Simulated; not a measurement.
A generator proposed this cell of SiGeC2.

```cif
data_structure
_symmetry_space_group_name_H-M 'P3m1'
_symmetry_Int_Tables_number 156
_cell_length_a 3.4869
_cell_length_b 3.4869
_cell_length_c 11.4171
_cell_angle_alpha 90.000
_cell_angle_beta 90.000
_cell_angle_gamma 120.000
_cell_volume 120.22
loop_
_atom_site_label
_atom_site_type_symbol
_atom_site_symmetry_multiplicity
_atom_site_Wyckoff_symbol
_atom_site_fract_x
_atom_site_fract_y
_atom_site_fract_z
_atom_site_occupancy
Si1 Si 1 b 0.33333 0.66667 0.43784 1
Si2 Si 1 a 0.00000 0.00000 0.18789 1
Ge1 Ge 1 c 0.66667 0.33333 0.93784 1
Ge2 Ge 1 a 0.00000 0.00000 0.68789 1
C1 C 1 c 0.66667 0.33333 0.74980 1
C2 C 1 b 0.33333 0.66667 0.24980 1
C3 C 1 a 0.00000 0.00000 0.50046 1
C4 C 1 a 0.00000 0.00000 0.00046 1
```

Computed with DFT PBE, scalar-relativistic, plane waves, PAW. Cutoff 420 eV; k points 6×6×2 on the computed 8-atom cell (Γ-centred); Gaussian smearing, width 0.10 eV; no spin polarisation.

The zero of energy is the elements' standard structures at the same level; no fitted shifts are applied.

Q: Estimate its pressure, forces and energy as it stands.

A: The pressure is -29.3 GPa (the mean over three directions, positive in compression), the largest force is 0.84 eV/Å, and the energy is +0.59 eV/atom against the elements. The shortest distance is 2.13 Å.

Q: How much does it gain on relaxing, and where does it end?

A: Relaxing gains about 0.45 eV/atom in 10 ionic steps and ends at +0.138 eV/atom on the finer mesh. The symmetry stays P3m1 (No. 156). The volume per atom shrinks by 24.5 %, from 15.0 to 11.3 Å³. The shortest distance goes from 2.13 Å (Ge–C and Si–C) to 1.89 Å (Si–C). Conventional cell: a = 3.174 Å, c = 10.401 Å. Around Si on its first site lie 4 C at 1.91–1.93 Å; around Ge on its first site lie 4 C at 1.96–2.00 Å; C on its first site has 4 Ge at 1.96–2.00 Å; 5 more sites not described.

The last run used a 12×12×4 mesh (in the run's order of axes) for its 8-atom cell and Gaussian smearing of 0.02 eV. The reference form of C is held partly by dispersion forces, which this level lacks. The relaxation can't lower the symmetry of the start. A structure relaxed within its symmetry needn't be a true minimum.

Wall time of the runs with 8 atoms in the input, where recorded: PBE single point, 9.9 s; PBE cell relaxation (2 runs), 62 s to 2.3 min each. They ran on one thread of Intel Xeon at 2.5 GHz (Skylake/Cascade Lake). Launch command: `dft run input.yaml --threads 1 --pin off --max-ram 2560MiB --backend cpu --events-out ev --progress --plain --runs-dir out`. This isn't a like-for-like benchmark. The hosts were shared with other jobs. The program was a development build.
